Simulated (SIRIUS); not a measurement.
The system is TiAs.

```
Ti As
1.0
     3.19461    0.00000    0.00000
     0.00000    3.19461    0.00000
     0.00000    0.00000    3.19461
Ti As
1 1
Direct
  0.50000 0.50000 0.50000
  0.00000 0.00000 0.00000
```

The cell was built by a generator and needn't be a form met in nature.

```yaml
Program: SIRIUS 7.12.0
Task: single point
Functional: PBE
Potentials_or_basis: all-electron FP-LAPW
Cutoff: 183 eV
Basis: apw+lo standard
k_mesh: 8 × 8 × 8
Occupations: fermi-dirac, width 0.05 eV
Spin: no spin polarisation
```

On this cell: largest force zero by symmetry; band gap on the k mesh none (metal or under the smearing width).

The same run follows on a disturbed copy (atoms moved at random):

```
Ti As
1.0
     3.19461    0.00000    0.00000
     0.00000    3.19461    0.00000
     0.00000    0.00000    3.19461
Ti As
1 1
Cartesian
  1.6313 1.5831 1.6281
  -0.0054 -0.0388 -0.0163
```

Q: What does the disturbed cell give?

A: The energy (extrapolated to zero smearing) moves by +3.5 meV/atom; largest force 0.215 eV/Å; band gap on the k mesh none (metal or under the smearing width).

Forces in eV/Å, atoms in the order of the input:
```
Ti  -0.128 -0.080 -0.152
As   0.128  0.080  0.152
```

Cost: of two timed runs behind this (PBE single point; inputs of 2 atoms), the shorter took 56 s of wall time and the longer 3.8 min, on one thread of Arm Neoverse V1. The hosts were shared with other jobs.
